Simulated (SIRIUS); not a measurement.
# HfS2 in SIRIUS: the effect of Hubbard term

HfS2:

```
Hf S
1.0
     4.86015    0.00000    0.00000
     0.00000    4.86015    0.00000
     0.00000    0.00000    3.82995
Hf S
1 2
Direct
  0.00000 0.00000 0.00000
  0.50000 0.00000 0.00000
  0.00000 0.50000 0.00000
```

The cell was built by a generator and needn't be a form met in nature.

Alike in all runs:

```yaml
Program: SIRIUS 7.10.0
Task: single point
Functional: PBE
Potentials_or_basis: PseudoDojo 0.4.1 PBE standard (scalar relativistic)
Cutoff: 807 eV
Density_cutoff: 3227 eV
k_mesh: 6 × 6 × 7
Occupations: fermi-dirac, width 0.05 eV
Spin: no spin polarisation
Libxc_names: "[\"XC_GGA_X_PBE\", \"XC_GGA_C_PBE\"]"
Energy_tol: 1e-08 Ha
Density_tol: 1e-06
Mixer: anderson
Mixing_beta: 0.7
Max_scf: 100
Radial_cutoff_for_the_potentials'_integrals: 6.5 bohr
```

| Hubbard term | pressure (GPa) |
| --- | --- |
| none | -0.1 |
| Hf d U = 2 eV | 0.8 |
| Hf d U = 4 eV | 1.9 |
| Hf d U = 6 eV | 3.1 |
| Hf d U = 8 eV | ? |

Problem. What does the run with Hubbard term Hf d U = 8 eV give?

Solution. Pressure 4.5 GPa.

Worked out: A straight line through the other rows of the pressure, of slope 0.535 GPa per eV, extrapolates to 4.1 GPa, against the run's 4.5.

Caveats: this functional lacks dispersion, which binds the layers, so the pressure and a relaxed spacing across them are unreliable; U without spin polarisation on a metal has little footing (some runs).

Wall time of the runs with 3 atoms in the input: PBE single point, 93 s; PBE+U single point (4 runs), 2 to 2.9 min each. They ran on one thread of Arm Neoverse V2. Each time covers all that its run computed. The hosts were shared with other jobs, which can slow a run.
